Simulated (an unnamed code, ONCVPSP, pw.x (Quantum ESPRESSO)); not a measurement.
## What a changed setting does to a pw.x run (bcc Tc)

Potential: optimised norm-conserving Vanderbilt (ONCV), ONCVPSP 4.0.1, PBE; core [Ar] 3d10, reference 4s2 4p6 4d5 5s2; waves: 4s+5s: rc 1.90 bohr, ncon 4, nbas 8, qcut 4.8 1/bohr, 2 projectors; 4p: rc 1.80 bohr, ncon 3, nbas 6, qcut 7.1 1/bohr, 1 projector; 4d: rc 1.70 bohr, ncon 4, nbas 9, qcut 7.2 1/bohr, 2 projectors, debl 3.7 Ha; local part: polynomial inside 1.45 bohr (lpopt 3, dvloc0 9 Ha); core correction: Teter function, fcfact 4.25, rcfact 1.35.

The reference run (k-mesh 15³, cutoffs 55/220 Ry, Fermi–Dirac 0.01 Ry, mixing_beta 0.4, conv_thr 1e-9, no spin) gives 3.07 GPa at 14.631 Å³/atom, where all-electron LAPW gives 0.42 GPa. This run, with its own iteration cap, changes smearing to box, a wrong or extreme entry chosen on purpose.

```
&control
  calculation='scf', prefix='x', pseudo_dir='./', outdir='./tmp', tstress=.true., disk_io='none'
/
&system
  ibrav=0, nat=1, ntyp=1, ecutwfc=55, ecutrho=220, nbnd=15,
  occupations='smearing', smearing='box', degauss=0.01
/
&electrons
  conv_thr=1e-09, mixing_beta=0.4, electron_maxstep=70
/
ATOMIC_SPECIES
Tc 1.0 Tc.UPF
CELL_PARAMETERS angstrom
  -1.54077068 1.54077068 1.54077068
  1.54077068 -1.54077068 1.54077068
  1.54077068 1.54077068 -1.54077068
ATOMIC_POSITIONS crystal
Tc 0.0000 0.0000 0.0000
K_POINTS automatic
15 15 15 0 0 0
```

```bash
pw.x < Tc.scf.in > Tc.scf.out
```

**Question.** How does the run end?

**Answer.** It stops with "set_occupations: smearing box unknown".

```
Error in routine  set_occupations (1):
      smearing box unknown
```

The run took about 0.5 s on one core of a shared server CPU.

The version of Quantum ESPRESSO was 7.5.
